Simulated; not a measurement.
**Which starts lead to the lowest Na₃AlO₃ cell?**

The calculation used an electronic-structure code, DFT PBE, scalar-relativistic, plane waves, PAW. The screen uses 420 eV, coarse Γ-centred meshes (up to 0.6 Å⁻¹ on the start cell), Gaussian smearing of 0.15 eV, tolerances of 0.08 eV/Å and 0.8 GPa and 16 steps at most, with the symmetry of each start kept. No spin polarisation. Energies are free energies per atom, good to about 0.1 eV/atom between metallic cells, end volumes are rough, and groups of ends are read at 0.1 Å.

The candidates are structure types from databases with the species swapped, cells proposed by chemical analogy and random cells on Wyckoff sites, with guessed sizes. Not shown: 2 further candidates, unfinished, in doubt or set aside.

```
 #                     made from                               sites  V start (Å³/atom)
 1  proposed by analogy (P6_3/m)                  Na 6h; Al 2c; O 6h               14.2
 2    proposed by analogy (C2/m)      Na 4h, 4i, 4g; Al 4g; O 8j, 4i               14.2
 3             Zn3SbN3 cell (Cm)          Na 2a, 4b; Al 2a; O 4b, 2a               14.4
 4           random sites (Cmmm)          Na 4f, 2d; Al 2a; O 4k, 2c               15.9
 5    proposed by analogy (P3m1)  Na 1a, 1b, 1b; Al 1a; O 1b, 1c, 1a               12.8
 6            Mg3BN3 cell (Pmmm)          Na 1a, 2t; Al 1c; O 1f, 2q               12.4
 7          Ca3BN3 cell (P4/mmm)          Na 2h, 1a; Al 1b; O 2g, 1c               13.9
 8             Cd3AsI3 cell (Pm)  Na 1b, 1a, 1b; Al 1b; O 1a, 1a, 1b               17.2
 9           random sites (C2/m)          Na 4f, 2b; Al 2c; O 4i, 2a               15.8
10         random sites (P6/mmm)              Na 2c, 1b; Al 1a; O 3f               15.0
11   proposed by analogy (Pm-3m)                  Na 3c; Al 1a; O 3d               14.2
12             Si3P3Rh cell (P1)  Na 1a, 1a, 1a; Al 1a; O 1a, 1a, 1a               14.5
13           random sites (Cmmm)          Na 4e, 2b; Al 2c; O 4f, 2d               17.6
14         random sites (P6/mmm)                  Na 3g; Al 1b; O 3f               18.2
15          random sites (I-4m2)          Na 2c, 4e; Al 2d; O 4e, 2a               16.6
16            Li3SbS3 cell (R3m)                  Na 9b; Al 3a; O 9b               15.6
17         random sites (P4/mmm)          Na 2e, 1d; Al 1c; O 2h, 1b               16.7
18           Mg3NF3 cell (Pm-3m)                  Na 3d; Al 1b; O 3c               12.1
19           random sites (I4mm)          Na 2a, 4b; Al 2a; O 2a, 4b               17.1
20          random sites (P-3m1)              Na 3e; Al 1b; O 2d, 1a               14.2
21           random sites (P4mm)          Na 2c, 1a; Al 1b; O 2c, 1a               18.0
22           random sites (R-3m)              Na 6c, 3a; Al 3b; O 9d               17.3
23           random sites (Cmmm)          Na 2c, 4i; Al 2d; O 4f, 2a               17.2
24         random sites (P6/mmm)              Na 3f; Al 1a; O 1b, 2d               14.8
25           random sites (P6mm)              Na 2b, 1a; Al 1a; O 3c               17.0
26         Ca3AsCl3 cell (Pm-3m)                  Na 3d; Al 1a; O 3c               15.6
27          random sites (P-4m2)          Na 1a, 2g; Al 1b; O 2f, 1d               14.4
28         random sites (P6/mmm)              Na 3g; Al 1b; O 2d, 1a               16.1
29           random sites (R-3m)              Na 9e; Al 3b; O 3a, 6c               14.5
30           random sites (P321)              Na 3e; Al 1a; O 1b, 2d               16.7
31         Ca3AsBr3 cell (Pm-3m)                  Na 3c; Al 1a; O 3d               15.6
32         random sites (P6/mmm)              Na 2c, 1b; Al 1a; O 3g               17.0
```

**Question.** What does the screen give?

**Answer.** The lowest end has space group C2/m (No. 12) and 14.3 Å³/atom; only candidate 2 reaches it. The lowest start before relaxing, candidate 1, ends close behind.

```csv
#,E start (eV/atom),E end (eV/atom),end group,V end (Å³/atom),finished,same end as
2,0.57,0.00,C2/m,14.3,yes,-
16,0.87,0.12,R3m,15.6,yes,-
1,0.16,0.13,P6_3/m,14.7,yes,-
12,2.19,0.18,P1,14.9,stopped early,-
3,1.05,0.19,Cm,18.9,yes,-
19,2.52,0.32,I4mm,12.6,stopped early,-
8,3.61,0.35,Pm,16.2,stopped early,-
5,0.81,0.37,P3m1,13.2,yes,-
11,0.49,0.38,Pm-3m,11.7,yes,-
31,0.61,0.38,Pm-3m,11.7,yes,11
18,0.38,0.38,Pm-3m,11.7,yes,11
6,1.15,0.56,P4/mmm,15.2,yes,-
7,1.67,0.56,P4/mmm,15.2,yes,6
23,1.55,0.56,Cmmm,11.0,stopped early,-
9,2.89,0.68,C2/m,13.7,stopped early,-
20,0.89,0.72,P6/mmm,12.3,yes,-
21,2.24,0.77,P4mm,13.8,stopped early,-
27,1.26,0.82,P4/mmm,18.0,yes,-
30,2.97,1.04,P6/mmm,17.0,yes,-
24,1.86,1.04,P6/mmm,16.9,yes,30
29,2.53,1.05,R-3m,28.7,stopped early,-
17,3.39,1.07,P4/mmm,23.9,yes,-
4,4.65,1.07,Cmmm,24.1,yes,-
28,3.72,1.17,P6/mmm,23.0,yes,-
22,1.97,1.65,R-3m,15.0,yes,-
25,2.57,1.78,P6mm,18.7,yes,-
15,2.99,2.02,I-4m2,24.0,yes,-
14,3.09,2.21,P6/mmm,20.9,yes,-
32,2.84,2.24,P6/mmm,14.8,yes,-
13,2.38,2.31,Cmmm,15.5,yes,-
10,4.21,2.35,P6/mmm,38.6,yes,-
26,2.47,2.41,Pm-3m,18.5,yes,-
```

Energies count from the lowest end; groups are read at 0.1 Å. Cells stopped early, at the step cap or the time limit, are upper bounds. Ends are matched loosely, so a merged end can be a slightly distorted copy, and ends listed apart can be strained forms of one structure.

The runs shown took about 9.5 CPU minutes on Intel(R) Xeon(R) 6975P-C (Granite Rapids), a shared host. Some candidate types were left out of the draw beforehand, so a known form may be missing.
